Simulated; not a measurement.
Method: DFT PBE, scalar-relativistic, plane waves, PAW. All cells share a 420 eV cutoff and Γ-centred k meshes spaced at most about 0.3 Å⁻¹ (about 0.25 or finer for metals, 2π included). No spin polarisation.

These are static total energies at zero pressure.

Compare these two cells of Al5Ga, each relaxed at this level.

A.

```yaml
crystal:
  lattice:
    - [4.94065, 0.00000, 0.00000]
    - [-2.47033, 4.27873, 0.00000]
    - [0.00000, 0.00000, 4.81192]
  atoms:
    - { symbol: Al, position: [0.00000, 0.33629, 0.50000] }
    - { symbol: Al, position: [0.33629, 0.00000, 0.50000] }
    - { symbol: Al, position: [0.33333, 0.66667, 0.00000] }
    - { symbol: Al, position: [0.66667, 0.33333, 0.00000] }
    - { symbol: Al, position: [0.66371, 0.66371, 0.50000] }
    - { symbol: Ga, position: [0.00000, 0.00000, 0.00000] }
```

B.

```yaml
crystal:
  lattice:
    - [5.09538, 0.00000, 0.00000]
    - [-2.54769, 4.41273, 0.00000]
    - [0.00000, 0.00000, 4.53567]
  atoms:
    - { symbol: Al, position: [0.33830, 0.00000, 0.50000] }
    - { symbol: Al, position: [0.66667, 0.33333, 0.00000] }
    - { symbol: Al, position: [0.33333, 0.66667, 0.00000] }
    - { symbol: Al, position: [0.66170, 0.66170, 0.50000] }
    - { symbol: Al, position: [0.00000, 0.33830, 0.50000] }
    - { symbol: Ga, position: [0.00000, 0.00000, 0.00000] }
```

Task: Which is lower in energy, and by how much?

Result: A is lower, by 10 meV/atom. The two are nearly one structure: a small distortion parts them. A has Al and Ga ordered on hcp sites, space group P-62m (No. 189), 17.0 Å³/atom and no gap on its mesh; B has Al and Ga ordered on hcp sites, space group P-62m (No. 189), 17.0 Å³/atom and no gap. Even the lower one lies +0.05 eV/atom against the reference forms of the elements (uncorrected), so neither is stable at this level. In A, Al on a site of symmetry m2m is surrounded by 10 Al at 2.84–2.91 Å and 2 Ga at 2.92 Å; Al on a site of symmetry -6 is surrounded by 9 Al at 2.85–2.91 Å and 3 Ga at 2.85 Å; around Ga lie 12 Al at 2.85–2.92 Å. In B, around Al on a site of symmetry m2m lie 10 Al at 2.83–2.99 Å and 2 Ga at 2.85 Å; around Al on a site of symmetry -6 lie 9 Al at 2.83–2.94 Å and 3 Ga at 2.94 Å; around Ga lie 12 Al at 2.85–2.94 Å. Both come from invented guesses. The lowest form computed isn't among them: it has Al and Ga ordered on fcc sites, space group P-3m1 (No. 164), 16.8 Å³/atom and lies 38 meV/atom below the best shown.

For metals, differences of a few meV/atom aren't resolved. Cells relaxed within their symmetry can be saddle points. Some candidate types were left out of the draw beforehand, so a known form may be missing.
